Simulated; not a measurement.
# AlCu (F-43m): further runs

The runs below take AlCu through relaxation of cell and atoms, single point, with HSE03, HF, PBE0.

All numbers are computed with an electronic-structure code; they aren't measurements. Logs are shortened: lines on timing, memory, paths and dates and some standing lists are left out, and cuts for length are marked.

## 1. The structure

Symmetry: F-43m, No. 216, cubic system. The conventional cell has a = 4.514 Å, b = 4.514 Å, c = 4.514 Å, α = 90.00°, β = 90.00°, γ = 90.00°. Al (site symmetry -43m) has 4 Cu at 1.95 Å as nearest neighbours. Cu (site symmetry -43m) has 4 Al at 1.95 Å as nearest neighbours.

The cell was built by a generator and needn't be a form met in nature.

## 2. Relaxation of cell and atoms, HSE03

File input.yaml:

```yaml
crystal:
  lattice:
    - [0.0, 2.25676728, 2.25676728]
    - [2.25676728, 0.0, 2.25676728]
    - [2.25676728, 2.25676728, 0.0]
  atoms:
    - { symbol: Al, position: [0.75, 0.75, 0.75] }
    - { symbol: Cu, position: [0.0, 0.0, 0.0] }
hamiltonian:
  xc: { exchange: pbe, correlation: pbe, exx: { coeff: 0.25, omega: 0.3 } }
  pseudopotentials: { kind: paw }
kpoints:
  mp_grid: { grid: [5, 5, 5] }
scf:
  occupations: { method: fermi_dirac, width: 0.05 }
output:
  forces: true
  stress: true
  eigenvalues: true
relax:
  f_tol: 0.01
  max_steps: 40
  cell: { stress_tol: 0.05 }
```

Potentials or basis: built-in PAW.

Launch:

```
$ dft run input.yaml --threads 2 --pin off --max-ram 5632MiB --backend cpu --events-out ev --progress --plain --runs-dir out
```

What it wrote:

```text
Warning: RAYON_NUM_THREADS=2 ignored (pool sized by the plan → 2); use --threads N
Engine: dft, aarch64-unknown-linux-gnu
Pseudopotentials: kind: paw
Pseudopotential: Al, paw, valence charge 3, recommended cutoff 420 eV (normal), Al.paw
Pseudopotential: Cu, paw, valence charge 19, recommended cutoff 420 eV (normal), Cu.paw
Functional definition: unnamed
  parameter a_1 = 0.25
  parameter omega_1 = 0.3/angstrom
  exchange = pbe_x + (-a_1)*pbe_x_sr(omega_1) + a_1*exact_x_sr(omega_1)
  correlation = pbe_c
Crystal: 2 atoms, lattice volume = 22.987 Å³
Basis set: ecut = 420 eV, 459 PW (Γ), exchange–correlation on 48×48×48 points (8 copies of the dense FFT grid, shifted against one another)
Bands: 15, of which v1, the nominal top of the filled ones, is band 11 counted from 1 (10 counted from 0)
Symmetry: 24 space group operations
Space group: F-43m (ITA 216), of the structure as read, at distance tolerance 2.8e-5 Å
k-points: 10 of 125 (time reversal used)
Non-local potential: Al, projectors of the file, l = 0: 2, l = 1: 2, l = 2: 1
Non-local potential: Cu, projectors of the file, l = 0: 3, l = 1: 2, l = 2: 3, l = 3: 1
PAW form: soft (Blöchl's): semilocal exchange-correlation on the pseudo side does not see the compensation charge
PAW frozen core: Al, regenerated for the run's functional, and the local potential with it (the file was generated under x = pbe(κ = 0.804, μ = 0.2195149727645171), c = pbe(β = 0.06672455060314922))
PAW frozen core: Cu, regenerated for the run's functional, and the local potential with it (the file was generated under x = pbe(κ = 0.804, μ = 0.2195149727645171), c = pbe(β = 0.06672455060314922))
PAW one-centre angular grid: Al, 110 points (default); XC on 64 Gauss nodes
PAW one-centre angular grid: Cu, 590 points (default); XC on 64 Gauss nodes
Initial density: superposition of atomic densities (neutral atoms: chi_scale 0, normalization atom), corrected by the library's trained network
Initial wavefunctions: pseudopotential atomic-orbital guess
Functional: x = pbe(κ = 0.804, μ = 0.2195149727645171), c = pbe(β = 0.06672455060314922), warm-up for x = pbe(κ = 0.804, μ = 0.2195149727645171) + 0.25 (exact − pbe) at short range (hse, ω = 0.3 Å⁻¹), c = pbe(β = 0.06672455060314922)
SCF iter   1: F=—  HF=-7157.301434 eV  |F-HF|=—  |Δ(HF+E_count)|=         —  Δρ=7.38e-3  dr2=5.72e-3  ethr=1.77e-3  ⟨swp⟩=7.8  Hψ=690  notcnv=0
preconditioner: auto → none  [metal: Δε(μ)=0.089 eV  Ē_g=11.839 eV  σ=0.050 eV  W_gap=0.37  n_scr=8 (ndim 8)  ℏωp=29.0 eV  f_vac=0.000  D(μ)=2.11/eV (n_scr^D=26)  sad-step TF]
SCF iter   2: F=—  HF=-7157.302818 eV  |F-HF|=—  |Δ(HF+E_count)|=   1.38e-3  Δρ=2.07e-3  dr2=8.37e-4  ethr=2.60e-5  ⟨swp⟩=3.6  Hψ=379  notcnv=0  defer=1
SCF iter   3: F=—  HF=-7157.303421 eV  |F-HF|=—  |Δ(HF+E_count)|=   6.03e-4  Δρ=5.10e-3  dr2=3.25e-3  ethr=3.80e-6  ⟨swp⟩=4.0  Hψ=458  notcnv=0
iter 4 solved again at ethr=1.92e-7 eV; its pass at ethr=3.80e-6 eV (dr2=4.23e-5 eV) is discarded
SCF iter   4: F=—  HF=-7157.302888 eV  |F-HF|=—  |Δ(HF+E_count)|=   5.34e-4  Δρ=6.95e-4  dr2=4.23e-5  ethr=1.92e-7  ⟨swp⟩=2.7  Hψ=645  notcnv=0
SCF iter   5: F=—  HF=-7157.302921 eV  |F-HF|=—  |Δ(HF+E_count)|=   3.32e-5  Δρ=2.19e-4  dr2=6.26e-6  ethr=1.92e-7  ⟨swp⟩=3.0  Hψ=322  notcnv=0
SCF iter   6: F=—  HF=-7157.302924 eV  |F-HF|=—  |Δ(HF+E_count)|=   3.45e-6  Δρ=1.01e-5  dr2=1.39e-8  ethr=2.84e-8  ⟨swp⟩=3.0  Hψ=325  notcnv=0
SCF iter   7: F=—  HF=-7157.302924 eV  |F-HF|=—  |Δ(HF+E_count)|=   1.99e-8  Δρ=3.67e-6  dr2=1.32e-9  ethr=6.32e-11  ⟨swp⟩=3.6  Hψ=389  notcnv=0
SCF iter   8: F=—  HF=-7157.302924 eV  |F-HF|=—  |Δ(HF+E_count)|=  1.82e-10  Δρ=5.70e-7  dr2=2.77e-11  ethr=6.00e-12  ⟨swp⟩=3.0  Hψ=317  notcnv=0
SCF iter   9: F=-7157.302924 eV  HF=-7157.302924 eV  |F-HF|=1.82e-12  |Δ(HF+E_count)|=    0.00e0  Δρ=1.17e-7  dr2=1.55e-12  ethr=1.00e-12  ⟨swp⟩=2.0  Hψ=258  notcnv=0
[... 530 lines left out ...]
hybrid SCF converged: 2 outer / 10 inner (+0 warm-up), last move |dexx| = 4.55e-12 eV, tail = 2.28e-12 eV
Stability not checked: this state was not tested for a lower state beside it, because the functional holds exact exchange (a hybrid, or Hartree-Fock), whose exchange loop this test does not read (fock_operator; see scf.lower_state_search)
Free energy (F): -7160.678742 eV
Frozen-core exchange: fock
Harris-Foulkes:  -7160.678742 eV  (|F-HF|=2.73e-12)
Internal energy: -7160.665238 eV  (E = F + TS)
E sigma→0 (E₀):  -7160.671990 eV
Entropy (-TS):   -0.013505 eV (-6.752 meV/atom)
Fermi energy:    5.820235 eV
--- Per-component energies (eV) ---
  E_band       = -609.845128
  E_kinetic    = 320.827100
  E_local      = -5961.254525  (includes V_loc(G=0)·N_el)
  E_nonlocal   = 409.722073
  E_hartree    = 2650.967022
  E_xc         = -103.949597
  E_vxc        = -114.277406  (∫ρ·V_xc dr)
  E_exx        = -107.811469  (= α·E_x^exact, valence–valence)
  E_paw        = -2052.122885  (= ΣΔE_a)
  E_vpaw       = -351.173692  (= ΣTr[D̂ρ^β])
  E_aug_tail   = 0.000272  (compensation charges beyond the density's cutoff)
  E_ewald      = -2316.774201
  E_core_change = -0.269028  (= ΣΔE_core)
  E_smearing   = -0.013505  (= −TS)
  E_closure    = 0.000000  (closes the sum)
  Σ components = -7160.678742   (vs F -7160.678742, Δ=-9.09e-13)
--- Forces (eV/Å), atoms counted from 1 ---
  atom   1  Al     0.00000000    -0.00000000     0.00000000
  atom   2  Cu    -0.00000000    -0.00000000    -0.00000000
  max |Σ_I F_I| component: 1.11e-16 eV/Å
--- Stress (GPa, compression-positive) ---
       -0.001096       0.000000       0.000000
        0.000000      -0.001096      -0.000000
        0.000000      -0.000000      -0.001096
  P = ⅓ Tr σ = -0.0011 GPa (-0.011 kbar)
--- Band table (eV; the first three rows and the last of 10) ---
  k-point 0: bands = ["-112.6044", "-68.3906", "-68.3906", "-68.3906", "-2.6750", "1.4117", "1.4117", "1.4117", "1.7280", "1.7280", "12.0596", "12.0596", "12.0596", "13.0469", "13.0469"]
  k-point 1: bands = ["-112.6043", "-68.3905", "-68.3905", "-68.3904", "-2.0680", "1.3926", "1.4590", "1.4590", "1.7270", "1.7270", "8.0491", "10.9310", "10.9310", "13.5264", "14.2123"]
  k-point 2: bands = ["-112.6043", "-68.3904", "-68.3904", "-68.3901", "-0.5932", "1.4806", "1.4806", "1.6676", "1.7881", "1.7881", "3.9543", "10.1388", "10.1388", "13.1833", "13.7673"]
  k-point 9: bands = ["-112.6043", "-68.3904", "-68.3903", "-68.3901", "0.3229", "1.3576", "1.5380", "1.7274", "1.7683", "2.5050", "4.7419", "5.7931", "7.1033", "13.8106", "14.0603"]
--- Relaxed structure (10 steps of the walk, 10 accepted, 3 SCFs on fresh bases) ---
  F+E_penalty+E_count = -7160.67874244 eV   max|allowed force component| = 7.423e-17 eV/Å   (the final SCF, on the basis selected at the relaxed cell)
  cell:  # Å, volume = 42.8771 Å³
    - [-8.32508826159995e-33, 2.777997245961238, 2.777997245961238]
    - [2.777997245961238, -1.0639208752869395e-33, 2.777997245961238]
    - [2.777997245961238, 2.777997245961238, -7.261167109517904e-33]
  atoms:
    - { symbol: Al, position: [0.7500000000000001, 0.7500000000000001, 0.7500000000000001] }
    - { symbol: Cu, position: [1.3852227376474559e-33, -5.100411010590264e-34, -4.002544762559069e-34] }
```

Run time: 2 min. Hardware: 2 threads of Arm Neoverse V1, shared host; peak memory 0.86 GiB.

Results:

- Free energy: -7160.6787 eV
- Relaxed volume: 21.44 Å³/atom
- Relaxed cell: a = 3.929 Å, b = 3.929 Å, c = 3.929 Å, α = 60.00°, β = 60.00°, γ = 60.00°
- Space group after relaxing (to 0.05 Å): F-43m (No. 216)
- Energy gained by relaxing: 2015.5 meV/atom
- Ionic steps: 13
- Pressure after relaxing: 0.0 GPa
- Band gap on the k mesh: none (metal or under the smearing width)

The path:
| step | energy change (eV) | largest force (eV/Å) | volume (Å³) |
| --- | --- | --- | --- |
| 1 | 0.0000 | 0.0000 | 22.99 |
| 2 | -1.8791 | 0.0000 | 26.52 |
| 3 | -3.0243 | 0.0000 | 30.39 |
| 4 | -3.6007 | 0.0000 | 34.62 |
| 5 | -3.6975 | 0.0000 | 37.38 |
| 6 | -3.8974 | 0.0000 | 37.38 |
| 7 | -3.9891 | 0.0000 | 39.68 |
| 8 | -4.0273 | 0.0000 | 42.30 |
| 9 | -4.0283 | 0.0000 | 42.87 |
| 10 | -4.0282 | 0.0000 | 42.95 |
| 11 | -4.0311 | 0.0000 | 42.95 |
| 12 | -4.0312 | 0.0000 | 42.88 |
| 13 | -4.0311 | 0.0000 | 42.88 |

Final structure:
```yaml
crystal:
  lattice:
    - [0.00000, 2.77800, 2.77800]
    - [2.77800, 0.00000, 2.77800]
    - [2.77800, 2.77800, 0.00000]
  atoms:
    - { symbol: Al, position: [0.75000, 0.75000, 0.75000] }
    - { symbol: Cu, position: [0.00000, 0.00000, 0.00000] }
```

Levels at points of the mesh, in eV from the Fermi level:
| k point | band 9 | band 10 | band 11 | band 12 | band 13 | band 14 |
| --- | --- | --- | --- | --- | --- | --- |
| (0.00, 0.00, 0.00) | -4.09 | -4.09 | 6.24 | 6.24 | 6.24 | 7.23 |

Caveat: the k mesh is coarse (spacing up to 0.48 Å⁻¹), so the values aren't converged, least of all with exact exchange; the volume moved by over 15 %; the plane-wave basis is chosen anew once the cell has moved, so the energies of steps on either side of that aren't comparable; the PAW data sets come from PBE, with cores solved anew for the run's functional, which leaves a small shift of forces and pressure.

## 3. Relaxation of cell and atoms, HF

Edit input.yaml of step 2 so:

```diff
@@ -9,3 +9,3 @@
 hamiltonian:
-  xc: { exchange: pbe, correlation: pbe, exx: { coeff: 0.25, omega: 0.3 } }
+  xc: hf
   pseudopotentials: { kind: paw }
@@ -19,2 +19,6 @@
   eigenvalues: true
+  write_density: true
+  write_potential: true
+  elf: true
+  volumetric_format: npy
 relax:
```

Potentials or basis: built-in PAW.

Launch:

```
$ dft run input.yaml --threads 2 --pin off --max-ram 5632MiB --backend cpu --events-out ev --progress --plain --runs-dir out
```

It took 4 min on 2 threads of Arm Neoverse V1, shared host; peak memory 1.1 GiB.

It converged, with:

* Free energy: -7109.1938 eV
* Relaxed volume: 26.29 Å³/atom
* Relaxed cell: a = 4.205 Å, b = 4.205 Å, c = 4.205 Å, α = 60.00°, β = 60.00°, γ = 60.00°
* Space group after relaxing (to 0.05 Å): F-43m (No. 216)
* Energy gained by relaxing: 2616.4 meV/atom
* Ionic steps: 16
* Pressure after relaxing: 0.0 GPa
* Band gap on the k mesh: none (metal or under the smearing width)

The path:
```csv
step,energy change (eV),largest force (eV/Å),volume (Å³)
1,0.0000,0.0000,22.99
2,-2.0653,0.0000,26.52
3,-3.4172,0.0000,30.39
4,-4.2568,0.0000,34.73
5,-4.6109,0.0000,39.35
6,-4.6200,0.0000,40.55
7,-4.6208,0.0000,40.38
8,-4.8727,0.0000,40.38
9,-4.9901,0.0000,42.92
10,-5.0952,0.0000,48.18
11,-5.1978,0.0000,50.35
12,-5.1838,0.0000,56.23
13,-5.2018,0.0000,53.35
14,-5.2321,0.0000,53.35
15,-5.2354,0.0000,52.57
16,-5.2327,0.0000,52.57
```

Final structure:
```
CELL_PARAMETERS angstrom
0.00000 2.97333 2.97333
2.97333 0.00000 2.97333
2.97333 2.97333 0.00000
ATOMIC_POSITIONS crystal
Al 0.75000 0.75000 0.75000
Cu 0.00000 0.00000 0.00000
```

Levels at points of the mesh, in eV from the Fermi level:
| k point | band 7 | band 8 | band 9 | band 10 | band 11 | band 12 | band 13 | band 14 | band 15 |
| --- | --- | --- | --- | --- | --- | --- | --- | --- | --- |
| (0.00, 0.00, 0.00) | -10.66 | -10.66 | -10.58 | -10.58 | 8.59 | 8.59 | 8.59 | 10.07 | 10.07 |

Caveat: the k mesh is coarse (spacing up to 0.48 Å⁻¹), so the values aren't converged, least of all with exact exchange; the volume moved by over 15 %; the plane-wave basis is chosen anew once the cell has moved, so the energies of steps on either side of that aren't comparable; the pressure holds a Pulay correction of +0.5 GPa for the finite cutoff; the PAW data sets come from PBE, with cores solved anew for the run's functional, which leaves a small shift of forces and pressure.

## 4. Single point, PBE0

Edit input.yaml of step 3 so:

```diff
@@ -9,3 +9,3 @@
 hamiltonian:
-  xc: hf
+  xc: pbe0
   pseudopotentials: { kind: paw }
@@ -19,9 +19 @@
   eigenvalues: true
-  write_density: true
-  write_potential: true
-  elf: true
-  volumetric_format: npy
-relax:
-  f_tol: 0.01
-  max_steps: 40
-  cell: { stress_tol: 0.05 }
```

Launch:

```
$ dft run input.yaml --threads 2 --pin off --max-ram 5632MiB --backend cpu --events-out ev --progress --plain --runs-dir out
```

Wall time 6.2 s (2 threads of Arm Neoverse V2, shared host); peak memory 0.6 GiB.

It converged, with:

```yaml
Free_energy: -7156.8646 eV
Pressure: 110.8 GPa
Band_gap_on_the_k_mesh: none (metal or under the smearing width)
```

Levels at points of the mesh, in eV from the Fermi level:
```csv
k point,band 6,band 7,band 8,band 9,band 10,band 11,band 12,band 13,band 14,band 15
"(0.00, 0.00, 0.00)",-7.35,-7.35,-7.35,-6.68,-6.68,9.84,9.84,9.84,12.61,12.61
```

Caveat: the k mesh is coarse (spacing up to 0.48 Å⁻¹), so the values aren't converged, least of all with exact exchange; the pressure on the cell as given is tens of GPa; the PAW data sets come from PBE, with cores solved anew for the run's functional, which leaves a small shift of forces and pressure; the thresholds are loose for stress.

## 5. Summary

| task | level | cell | gap on the mesh (eV) | pressure (GPa) | relaxed volume (Å³/atom) |
| --- | --- | --- | --- | --- | --- |
| relaxation of cell and atoms | HSE03 | relaxed | none | 0.0 | 21.44 |
| relaxation of cell and atoms | HF | relaxed | none | 0.0 | 26.29 |
| single point | PBE0 | as given | none | 110.8 | - |

Alike in all rows: potentials or basis built-in PAW; no spin polarisation; k mesh 5 × 5 × 5; cutoff (eV) 420; smearing fermi-dirac 0.05 eV; the mesh is coarse, so values aren't converged.

Caveats: all runs use coarse meshes; the PAW data sets come from PBE, with cores solved anew for the run's functional, which leaves a small shift of forces and pressure; the volume moved by over 15 % (some runs); the plane-wave basis is chosen anew once the cell has moved, so the energies of steps on either side of that aren't comparable (some runs); the pressure on the cell as given is tens of GPa (some runs); the thresholds are loose for stress (some runs).

Total energies depend on the potentials used, so only differences within one code and one set of settings carry meaning.
